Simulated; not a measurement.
The calculation used DFT PBE, scalar-relativistic, plane waves, PAW. All cells share a 420 eV cutoff and Γ-centred k meshes spaced at most about 0.3 Å⁻¹ (about 0.25 or finer for metals, 2π included). No spin polarisation.

All energies are static (0 K, no zero-point motion).

Problem. Order these relaxed structures of Nb₃GaSe₂ by energy, lowest first, with the energy over the lowest of them.
A.

```
Nb Ga Se
1.0
     3.41591    0.00000    0.00000
     0.00000    3.41591    0.00000
     0.00000    0.00000   10.01298
Nb Ga Se
3 1 2
Direct
  0.00000 0.00000 0.65965
  0.00000 0.00000 0.34035
  0.50000 0.50000 0.50000
  0.00000 0.00000 0.00000
  0.50000 0.50000 0.78055
  0.50000 0.50000 0.21945
```

B.

```
Nb Ga Se
1.0
     3.17448    0.00000    0.00000
     0.00000    3.17448    0.00000
     0.00000    0.00000   10.03867
Nb Ga Se
3 1 2
Direct
  0.50000 0.50000 0.16789
  0.50000 0.50000 0.50000
  0.50000 0.50000 0.83211
  0.00000 0.00000 0.00000
  0.00000 0.00000 0.33555
  0.00000 0.00000 0.66445
```

Solution. A (0 meV/atom), B (120 meV/atom). Forms: A P4/mmm; B P4/mmm. Counting Se atoms around Ga and Nb (those within 1.25 times the shortest such distance or 1.15 times the sum of covalent radii, 1.27 where that leaves under three; the shortest distance is added where it exceeds 1.18 times the sum of covalent radii; a slash parts the counts of unlike sites): A has Nb 2/4, Ga 8 from 3.3 Å; B has Nb 4/8, Ga 2 from 3.4 Å. Both come from invented guesses.

Cells relaxed within their symmetry can be saddle points. Some types were kept out of the candidates beforehand, so the set may lack a known form.
